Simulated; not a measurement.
**MgBr2 with an Mg vacancy — gradients around a point defect**

Defect: an Mg vacancy, cell charge -2, 53 atoms; a supercell of MgBr2 (CdI2 type, P-3m1) built from a computed structure from the Materials Project (it need not be an observed phase), with the ions relaxed around the defect (PBE).

Space group P-3m1 (No. 164); a = 11.5724, c = 12.8038 Å, γ = 120.00°.

| site | Wyckoff | site symmetry | x | y | z |
| --- | --- | --- | --- | --- | --- |
| Mg1 | 1b | -3m. | 0.0000 | 0.0000 | 0.5000 |
| Mg2 | 6g | .2. | 0.0000 | 0.3226 | 0.0000 |
| Mg3 | 6h | .2. | 0.0000 | 0.3327 | 0.5000 |
| Mg10 | 2d | 3m. | 0.3333 | 0.6667 | 0.9986 |
| Mg11 | 2d | 3m. | 0.3333 | 0.6667 | 0.5007 |
| Br18 | 6i | .m. | 0.1167 | 0.2334 | 0.1214 |
| Br19 | 6i | .m. | 0.1110 | 0.2220 | 0.6174 |
| Br20 | 6i | .m. | 0.1107 | 0.5554 | 0.1132 |
| Br21 | 6i | .m. | 0.1105 | 0.5552 | 0.6175 |
| Br24 | 6i | .m. | 0.4459 | 0.2229 | 0.1211 |
| Br25 | 6i | .m. | 0.4450 | 0.2225 | 0.6166 |

One atom of each set is listed.

The vacancy sits at fractional position (0.0000, 0.0000, 0.0000).

Computed with an electronic-structure code: DFT, r2SCAN, plane waves and PAW, scalar-relativistic, 500 eV cutoff, Γ-centred 2×2×2 k-points, Fermi–Dirac smearing 0.01 eV, cell charge -2.

V_zz is the principal component of the electric field gradient with the largest magnitude, η = (V_xx − V_yy)/V_zz and C_Q = eQV_zz/h.

Moments used: Q(79Br) = 308.7 mb; Q(25Mg) = 199.4 mb.

The last gradient column comes from a run on the pure host: its own cell of 3 atoms at the same lattice, r2SCAN, 10×10×5 k-points, ions relaxed with PBE. Small differences can come from the two k-meshes.

(1) List the sites by distance from the defect with their parameters.

Answers

(1) The run is not spin-polarised.

| site | atoms alike | distance (Å) | V_zz (10²¹ V/m²) | η | C_Q (MHz) | V_zz (η) in the pure host |
| --- | --- | --- | --- | --- | --- | --- |
| Br18 | 6 | 2.81 | -16.74 | 0.18 | -125 | -3.47 (0.00) |
| Mg2 | 6 | 3.73 | 0.69 | 0.53 | 3.33 | 0.13 (0.00) |
| Br24 | 6 | 4.73 | 2.26 | 0.73 | 16.9 | -3.47 (0.00) |
| Br19 | 6 | 5.38 | -4.41 | 0.03 | -32.9 | -3.47 (0.00) |
| Br20 | 6 | 6.07 | -3.46 | 0.98 | -25.8 | -3.47 (0.00) |
| Mg1 | 1 | 6.40 | 0.15 | 0.00 | 0.700 | 0.13 (0.00) |
| Br25 | 6 | 6.63 | -4.60 | 0.01 | -34.4 | -3.47 (0.00) |
| Mg10 | 2 | 6.68 | 0.13 | 0.00 | 0.615 | 0.13 (0.00) |
| Mg3 | 6 | 7.47 | 0.16 | 0.10 | 0.750 | 0.13 (0.00) |
| Br21 | 6 | 7.66 | -4.39 | 0.02 | -32.8 | -3.47 (0.00) |
| Mg11 | 2 | 9.25 | 0.16 | 0.00 | 0.782 | 0.13 (0.00) |

Against the pure host, among the host's own atoms, the gradient tensor moves most on Br18 at 2.81 Å, by 17.49 along its most changed direction (V_zz from -3.47 to -16.74, now along another axis); on Mg11, the farthest listed (9.25 Å), it moves by 0.03. On Br18, Mg2 and Br24 the largest value lies along another axis than in the host, so the two V_zz can't be compared directly.

The defect repeats with the cell of 53 atoms, so it feels its images. Br20, Mg1, Mg10, Mg3, Br21 and Mg11 lie about as near to a second image as to the first, so V_zz and η there (zeros too) aren't those beside a lone defect. A uniform background compensates the cell's charge. Where η is near 1 the sign of V_zz means little.

The run took 58 s of wall time (3.6 min of CPU time) and 6.2 GiB at its peak, on 4 threads of Intel Xeon 6975P-C (Granite Rapids) (x86_64; 16 cores open to the job, memory cap 8.0 GiB, no GPU), a shared host with a load of 0.4 a core.
